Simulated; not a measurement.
input.yaml

```yaml
crystal:
  lattice:
    - [0.0, 3.1785330517, 3.1785330517]
    - [3.1785330517, 0.0, 3.1785330517]
    - [3.1785330517, 3.1785330517, 0.0]
  atoms:
    - { symbol: Sc, position: [0.125, 0.125, 0.125] }
    - { symbol: Sc, position: [0.875, 0.875, 0.875] }
hamiltonian:
  xc: r2scan
  pseudopotentials:
    kind: paw_fr
    paw:
      Sc: "pseudopotentials/Sc.paw"
basis:
  ecutwfc: 500
  fft_grid_basis: typed
kpoints:
  mp_grid: { grid: [9, 9, 9], shift: [0, 0, 0] }
magnetization:
  noncollinear: true
  spin_orbit: true
scf:
  occupations: { method: fermi_dirac, width: 0.1 }
output:
  write_density: true
  write_potential: true
  elf: true
  volumetric_format: npy
```

and its output:

```
Engine: dft, x86_64-unknown-linux-gnu
Pseudopotentials: kind: paw_fr
Pseudopotential: Sc, paw_fr, valence charge 11, recommended cutoff 500 eV (meta_gga) 
Functional definition: r2SCAN
  parameter k0 = 0.174
  parameter k1 = 0.065
  parameter a1 = 4.9479
  exchange = r2scan_x(k0 = k0, k1 = k1, a1 = a1)
  correlation = r2scan_c
non-collinear run that drives no moment, with spin-orbit: no starting moment large enough to seed its density (crystal.atoms[].spin), no starting occupations that ask for one, no magnetisation constraint and no magnetic field, so the semilocal B_xc is pinned to zero
Crystal: 2 atoms, lattice volume = 64.226 Å³
Basis set: ecut = 500 eV, 1639 PW (Γ), exchange–correlation on 144×144×144 points (64 copies of the dense FFT grid, shifted against one another)
Bands: 30, of which v1, the nominal top of the filled ones, is band 22 counted from 1 (21 counted from 0)
Symmetry: 48 space group operations + 48 with time reversal
Magnetic group: BNS 227.129 (UNI 1631), of the structure as read, at distance tolerance 4.0e-5 Å
k-points: 35 of 729
Projection manifold: j_resolved (fully-relativistic pseudo-atomic orbitals)
Non-local potential: Sc, projectors of the file, l = 0: 3, l = 1: 4, l = 2: 6, l = 3: 2
PAW form: soft (Blöchl's): semilocal exchange-correlation on the pseudo side does not see the compensation charge
PAW frozen core: Sc, regenerated for the run's functional (the file was generated under x = pbe(κ = 0.804, μ = 0.2195149727645171), c = pbe(β = 0.06672455060314922))
PAW one-centre angular grid: Sc, 590 points (default); XC on 303 of its mesh's 2593 points in the sphere
Initial density: superposition of atomic densities (chi_scale 0.1, normalization cell)
Initial wavefunctions: pseudopotential atomic-orbital guess
Functional: x = r2scan, c = r2scan; τ floored in thin density (d = 2e-4 eV/Å³)
iter 1 solved again at ethr=1.94e-4 eV; its pass at ethr=3.10e-3 eV (dr2=4.27e-2 eV) is discarded
SCF iter   1: F=—  HF=-4275.418037 eV  |F-HF|=—  |Δ(HF+E_count)|=         —  Δρ=1.08e-2  dr2=4.94e-2  dr2_τ=2.30e-3  dr2_m=0.00e0 (ungated)  ethr=1.94e-4  |M|=0.00e0 ∫|m|=0.00e0 μB  |m|>n=0.0e0 m-floor=0.0e0 τ_xc=0.0e0  β_m=0.30  ⟨swp⟩=1.0  Hψ=6769  notcnv=0
automatic band count: the SCF goes on with 38 bands, as 30 were too few: the levels above may hold too much charge
eigensolver tolerance schedule calibrated: the retry pair's looser diagonalisation under-reported the residual by θ = 0.14 (0.11/decade); ethr = c·dr2/N_el runs at the constant in force after the calibration composes with the one it found (an armed cap, an earlier calibration), c = 7.7e-2
spin=Noncollinear: Kerker preconditioning applied to the charge; magnetization (m_x, m_y, m_z) channels mix plain (no charge-response kernel on spin).
SCF iter   2: F=—  HF=-4275.502450 eV  |F-HF|=—  |Δ(HF+E_count)|=   8.44e-2  Δρ=8.13e-3  dr2=2.53e-2  dr2_τ=2.12e-4  dr2_m=0.00e0 (ungated)  ethr=1.73e-4  |M|=0.00e0 ∫|m|=0.00e0 μB  |m|>n=0.0e0 m-floor=0.0e0 τ_xc=0.0e0  β_m=0.63  ⟨swp⟩=2.6  Hψ=1255  notcnv=0
SCF iter   3: F=—  HF=-4275.525284 eV  |F-HF|=—  |Δ(HF+E_count)|=   2.28e-2  Δρ=2.42e-3  dr2=3.26e-3  dr2_τ=7.35e-5  dr2_m=0.00e0 (ungated)  ethr=8.88e-5  |M|=0.00e0 ∫|m|=0.00e0 μB  |m|>n=0.0e0 m-floor=0.0e0 τ_xc=0.0e0  β_m=0.74  ⟨swp⟩=2.1  Hψ=1068  notcnv=0
SCF iter   4: F=—  HF=-4275.528739 eV  |F-HF|=—  |Δ(HF+E_count)|=   3.45e-3  Δρ=6.85e-4  dr2=5.51e-4  dr2_τ=1.17e-6  dr2_m=0.00e0 (ungated)  ethr=1.14e-5  |M|=0.00e0 ∫|m|=0.00e0 μB  |m|>n=0.0e0 m-floor=0.0e0 τ_xc=0.0e0  β_m=0.87  ⟨swp⟩=3.0  Hψ=1010  notcnv=0
SCF iter   5: F=—  HF=-4275.529181 eV  |F-HF|=—  |Δ(HF+E_count)|=   4.42e-4  Δρ=3.95e-4  dr2=4.89e-5  dr2_τ=9.04e-7  dr2_m=0.00e0 (ungated)  ethr=1.93e-6  |M|=0.00e0 ∫|m|=0.00e0 μB  |m|>n=0.0e0 m-floor=0.0e0 τ_xc=0.0e0  β_m=0.94  ⟨swp⟩=2.0  Hψ=996  notcnv=0
SCF iter   6: F=—  HF=-4275.529312 eV  |F-HF|=—  |Δ(HF+E_count)|=   1.31e-4  Δρ=1.29e-4  dr2=7.31e-6  dr2_τ=4.14e-8  dr2_m=0.00e0 (ungated)  ethr=1.72e-7  |M|=0.00e0 ∫|m|=0.00e0 μB  |m|>n=0.0e0 m-floor=0.0e0 τ_xc=0.0e0  β_m=0.97  ⟨swp⟩=3.0  Hψ=1175  notcnv=0
SCF iter   7: F=—  HF=-4275.529344 eV  |F-HF|=—  |Δ(HF+E_count)|=   3.26e-5  Δρ=2.62e-5  dr2=4.66e-7  dr2_τ=4.81e-9  dr2_m=0.00e0 (ungated)  ethr=2.56e-8  |M|=0.00e0 ∫|m|=0.00e0 μB  |m|>n=0.0e0 m-floor=0.0e0 τ_xc=0.0e0  β_m=0.98  ⟨swp⟩=2.6  Hψ=1094  notcnv=0
SCF iter   8: F=-4275.529346 eV  HF=-4275.529346 eV  |F-HF|=4.22e-8  |Δ(HF+E_count)|=   1.63e-6  Δρ=4.52e-6  dr2=1.15e-8  dr2_τ=5.40e-11  dr2_m=0.00e0 (ungated)  ethr=3.51e-10  |M|=0.00e0 ∫|m|=0.00e0 μB  |m|>n=0.0e0 m-floor=0.0e0 τ_xc=0.0e0  ⟨swp⟩=4.6  Hψ=2092  notcnv=0
SCF 1 converged in 8 iterations: F = -4275.529346 eV  dr2 = 1.15e-8
SCF converged after 8 iterations
Magnetization: |M| = 0.0000 μB,  M = (+0.0000, +0.0000, +0.0000) μB
Absolute magnetization: 0.0000 μB (∫|m|)
  site 0: m = (+0.0000, +0.0000, +0.0000) μB, |m| = 0.0000 μB  (R = 1.14 Å)
  site 1: m = (+0.0000, +0.0000, +0.0000) μB, |m| = 0.0000 μB  (R = 1.14 Å)
Free energy (F): -4275.529346 eV
Harris-Foulkes:  -4275.529346 eV  (|F-HF|=4.22e-8)
Internal energy: -4275.389283 eV  (E = F + TS)
E sigma→0 (E₀):  -4275.459315 eV
Entropy (-TS):   -0.140063 eV (-70.031 meV/atom)
Fermi energy:    6.443290 eV
--- Per-component energies (eV) ---
  E_band       = -429.336559
  E_kinetic    = 520.922604
  E_local      = -2115.518270  (includes V_loc(G=0)·N_el)
  E_nonlocal   = 172.218145
  E_hartree    = 750.763514
  E_xc         = -197.307422
  E_vxc        = -279.836293  (∫ρ·V_xc dr)
  E_paw        = -1929.567198  (= ΣΔE_a)
  E_vpaw       = -247.808136  (= ΣTr[D̂ρ^β])
  E_aug_tail   = 0.000010  (compensation charges beyond the density's cutoff)
  E_vtau       = 19.159620  (kinetic-family band-sum trace: ∫τ·v_τ [+ j·A + Jᵃ·Aᵃ] dr)
  E_ewald      = -1476.424137
  E_core_change = -0.476530  (= ΣΔE_core)
  E_smearing   = -0.140063  (= −TS)
  E_closure    = 0.000000  (closes the sum)
  Σ components = -4275.529346   (vs F -4275.529346, Δ=0.00e0)
--- Band table (eV; the first three rows and the last of 35) ---
  k-point 0: bands = ["-45.6752", "-45.6752", "-45.4026", "-45.4026", "-23.8118", "-23.8118", "-23.3607", "-23.3607", "-23.3229", "-23.3229", "-23.3229", "-23.3229", "-22.8542", "-22.8542", "-22.8542", "-22.8542", "1.9173", "1.9173", "6.3668", "6.3668", "6.3668", "6.3668", "6.7978", "6.7978", "6.8017", "6.8017", "6.8017", "6.8017", "8.2360", "8.2360", "8.2410", "8.2410", "8.2410", "8.2410", "10.2238", "10.2238", "10.2238", "10.2238"]
  k-point 1: bands = ["-45.6692", "-45.6692", "-45.4088", "-45.4088", "-23.8091", "-23.8091", "-23.4291", "-23.4291", "-23.3304", "-23.3304", "-23.2521", "-23.2521", "-22.8608", "-22.8608", "-22.8466", "-22.8466", "2.0860", "2.0860", "6.2877", "6.2877", "6.2885", "6.2885", "6.8000", "6.8000", "6.9410", "6.9410", "6.9433", "6.9433", "8.0066", "8.0066", "8.2203", "8.2203", "8.2252", "8.2252", "10.2147", "10.2147", "10.2148", "10.2148"]
  k-point 2: bands = ["-45.6523", "-45.6523", "-45.4259", "-45.4259", "-23.8014", "-23.8014", "-23.5053", "-23.5053", "-23.3484", "-23.3484", "-23.1684", "-23.1684", "-22.8801", "-22.8801", "-22.8285", "-22.8285", "2.5760", "2.5760", "6.2136", "6.2136", "6.2159", "6.2159", "6.8192", "6.8192", "7.1165", "7.1165", "7.1173", "7.1173", "7.3760", "7.3760", "8.2621", "8.2621", "8.2706", "8.2706", "10.1729", "10.1729", "10.1732", "10.1732"]
  k-point 34: bands = ["-45.5576", "-45.5576", "-45.5214", "-45.5214", "-23.7661", "-23.7661", "-23.6722", "-23.6722", "-23.3189", "-23.3189", "-23.0914", "-23.0914", "-22.9152", "-22.9152", "-22.7802", "-22.7802", "5.1345", "5.1345", "5.3641", "5.3641", "6.1173", "6.1173", "6.6864", "6.6864", "7.1385", "7.1385", "7.3620", "7.3620", "7.4340", "7.4340", "7.8322", "7.8322", "9.4816", "9.4816", "9.7832", "9.7832", "10.2496", "10.2496"]
```

Command:

```sh
dft run input.yaml --threads 1 --pin off --max-ram 3584MiB --backend cpu --events-out ev --progress --plain --runs-dir out
```

On 1 thread of Intel(R) Xeon(R) Platinum 8259CL CPU @ 2.50GHz (Skylake/Cascade Lake) (shared host) this took about 56 s of wall time and 55 s of CPU time.
